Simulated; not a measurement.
# Relaxing Sr3LiMo3

Method: DFT PBE, scalar-relativistic, plane waves, PAW. Cutoff 420 eV, Γ-centred k mesh, Gaussian smearing, no spin polarisation in the final step.

The start puts Sr3LiMo3 on the sites of a reported Ca3PCl3 cell (Pm-3m, No. 221), with Li in place of P, Mo in place of Ca, Sr in place of Cl, at a guessed volume.

```xyz
7
Lattice="5.4583 0.0000 0.0000 0.0000 5.4583 0.0000 0.0000 0.0000 5.4583" Properties=species:S:1:pos:R:3 pbc="T T T"
Li    0.0000    0.0000    0.0000
Sr    0.0000    2.7292    2.7292
Sr    2.7292    0.0000    2.7292
Sr    2.7292    2.7292    0.0000
Mo    2.7292    0.0000    0.0000
Mo    0.0000    2.7292    0.0000
Mo    0.0000    0.0000    2.7292
```

Cell and atoms relax at zero pressure; the relaxation can't lower the symmetry of the start. After a coarse first stage the cell is made exact in the group found at 0.06 Å.

Energies over the elements count from the elements' standard structures at the same level, with no empirical corrections.

Q: Describe the relaxed structure.

A: It keeps Pm-3m (No. 221). Conventional cell: a = 5.699 Å. Around Li lie 6 Mo at 2.85 Å; around Sr lie 4 Mo at 2.85 Å; Mo is coordinated by 2 Li at 2.85 Å and 4 Sr at 2.85 Å.

```xyz
7
Lattice="5.6990 0.0000 0.0000 0.0000 5.6990 0.0000 0.0000 0.0000 5.6990" Properties=species:S:1:pos:R:3 pbc="T T T"
Li    0.0000    0.0000    0.0000
Sr    0.0000    2.8495    2.8495
Sr    2.8495    0.0000    2.8495
Sr    2.8495    2.8495    0.0000
Mo    2.8495    0.0000    0.0000
Mo    0.0000    2.8495    0.0000
Mo    0.0000    0.0000    2.8495
```

Q: What are its volume, energy, density and gap?

A: The volume per atom is 26.44 Å³ and the density is 5.00 g/cm³. The energy over the elements is 1.90 eV/atom. The gap on the 8×8×8 mesh is 0 eV (a metal).

The final run used a 8×8×8 mesh on its 7-atom cell and 0.10 eV smearing. For metals, differences of a few meV/atom aren't resolved. A structure relaxed within its symmetry needn't be a true minimum. The steps took roughly 90 core-seconds in all.

Cost: 3 runs of about 1.5 core-minutes in all, on Arm Neoverse V1 (shared hosts).